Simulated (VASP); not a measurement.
# TiO₂: convergence, relaxation of the atoms

TiO₂, molecule in box, 3 atoms in the cell. PBE, relaxation of the atoms; PAW potentials O, Ti_sv (PBE set). VASP 6.6.1.

Wanted: energy within 1 meV/atom; two shortest distances of each atom within 0.01 Å.

POSCAR:
```
TiO2
1.0
   11.0000000000      0.0000000000      0.0000000000
    0.0000000000     11.0000000000      0.0000000000
    0.0000000000      0.0000000000     11.0000000000
O Ti
2 1
Direct
    0.5963640000      0.5668200000      0.5582670000
    0.4062440000      0.4432020000      0.4480150000
    0.5193510000      0.4361420000      0.5482090000
```

The series start from Force threshold EDIFFG (eV/Å): -0.02; Electronic threshold EDIFF (eV): 1e-6; Relaxation method: conjugate gradient, POTIM 0.5; Mixing and least electronic steps: default. Each series keeps the choices made before it, and each single choice may use up half of a tolerance.

## Force threshold EDIFFG (eV/Å)

| Force threshold EDIFFG (eV/Å) | Energy less reference (meV/atom) | Two shortest distances of each atom, largest deviation (Å) |
|---|---|---|
| -0.1 | 0.1 | 0.001 |
| -0.05 | 0.1 | 0.001 |
| -0.03 | 0.1 | 0.001 |
| -0.02 | 0.1 | 0.001 |
| -0.01 | 0.1 | 0.001 |
| -0.005 | 0.0 | 0.000 |
| -0.002 (reference) | 0.0 | 0.000 |

Chosen: -0.1, the loosest value from which every tighter one stays within half of the tolerance.

The chosen run and the next tighter one took the same steps, so the threshold itself isn't tested here.

## Electronic threshold EDIFF (eV)

| Electronic threshold EDIFF (eV) | Energy less reference (meV/atom) | Two shortest distances of each atom, largest deviation (Å) | Time (s) |
|---|---|---|---|
| 0.001 | 0.2 | 0.001 | 9.9 |
| 0.0001 | 0.0 | 0.001 | 13 |
| 1e-5 | 0.1 | 0.001 | 19 |
| 1e-6 | 0.0 | 0.000 | 37 |
| 1e-7 (reference) | 0.0 | 0.000 | 28 |

Chosen: 0.001.

## Relaxation method

| Relaxation method | Energy less reference (meV/atom) | Two shortest distances of each atom, largest deviation (Å) | Time (s) |
|---|---|---|---|
| conjugate gradient, POTIM 0.5 | 0.0 | 0.000 | 9.9 |
| conjugate gradient, POTIM 0.2 | 0.1 | 0.009 | 7.2 |
| conjugate gradient, POTIM 1.0 | 0.1 | 0.006 | 7.7 |
| quasi-Newton, POTIM 0.5 | 0.2 | 0.014 | 7.1 |
| quasi-Newton, POTIM 0.3, 10 steps kept | 0.3 | 0.014 | 7.1 |
| quasi-Newton, POTIM 0.5, at least 5 electronic steps | 0.1 | 0.014 | 7.9 |
| damped dynamics, POTIM 0.2, SMASS 0.4 | 0.1 | 0.002 | 5.8 |
| damped dynamics, POTIM 0.4, SMASS 0.8 | no result | no result | 190 |
| velocity quench, POTIM 0.1 | 0.2 | 0.015 | 8.1 |

Chosen: damped dynamics, POTIM 0.2, SMASS 0.4, the fastest of those that stay within half of the tolerance.

## Mixing and least electronic steps

| Mixing and least electronic steps | Energy less reference (meV/atom) | Two shortest distances of each atom, largest deviation (Å) | Time (s) |
|---|---|---|---|
| default | 0.0 | 0.000 | 5.8 |
| MAXMIX 40 | -0.2 | 0.004 | 14 |
| NELMIN 4 | -0.3 | 0.001 | 14 |
| NELMIN 4, MAXMIX 40 | -0.2 | 0.005 | 15 |
| ALGO Fast | no result | no result | 161 |

Chosen: default; no other choice that stays within half of the tolerance saves 30 % of the time.

## All choices together

| Input | Energy less reference (meV/atom) | Two shortest distances of each atom, largest deviation (Å) | Time (s) |
|---|---|---|---|
| program defaults (naive) | 0.2 | 0.001 | 24 |
| chosen settings | 0.4 | 0.002 | 5.8 |
| reference settings throughout | 0.0 | 0.000 | 170 |

The tolerance is met.

Values of the reference run: Two shortest distances of each atom: 1.658, 1.658, 1.658, 1.658, 2.719, 2.719 A.

## The input

INCAR:
```
PREC = Normal
ENCUT = 400
EDIFF = 0.001
ISMEAR = 0
SIGMA = 0.01
ISYM = 0
LREAL = False
LASPH = True
NELM = 100
ALGO = Normal
LWAVE = False
LCHARG = False
IBRION = 3
NSW = 150
ISIF = 2
EDIFFG = -0.1
POTIM = 0.2
KPAR = 1
SMASS = 0.4
```

KPOINTS:
```
k-points
0
Gamma
  1 1 1
```

Commands:
```
cat potpaw_PBE.64/O/POTCAR potpaw_PBE.64/Ti_sv/POTCAR > POTCAR
mpirun -np 4 vasp_gam > vasp.out
```

The naive input happens to agree within the tolerance here, in 24 s.

The chosen input took VASP 6.6.1 5.8 s on 4 cores (Intel Xeon 6975P-C (Granite Rapids)), a shared host.

## An input that fails: ionic step far too long

VASP's message: internal error in: us.F  at line: 1398 internal ERROR SETYLM_AUG: 108 -25 31 15 107 2 -26 If you are not a developer, you should not encounter this problem. Please submit a bug report.

Changes against the starting input:
```
- NELM = 100
- IBRION = 2
- NSW = 150
- POTIM = 0.5
+ NELM = 60
+ IBRION = 3
+ NSW = 30
+ POTIM = 5.0
+ SMASS = 0.4
```
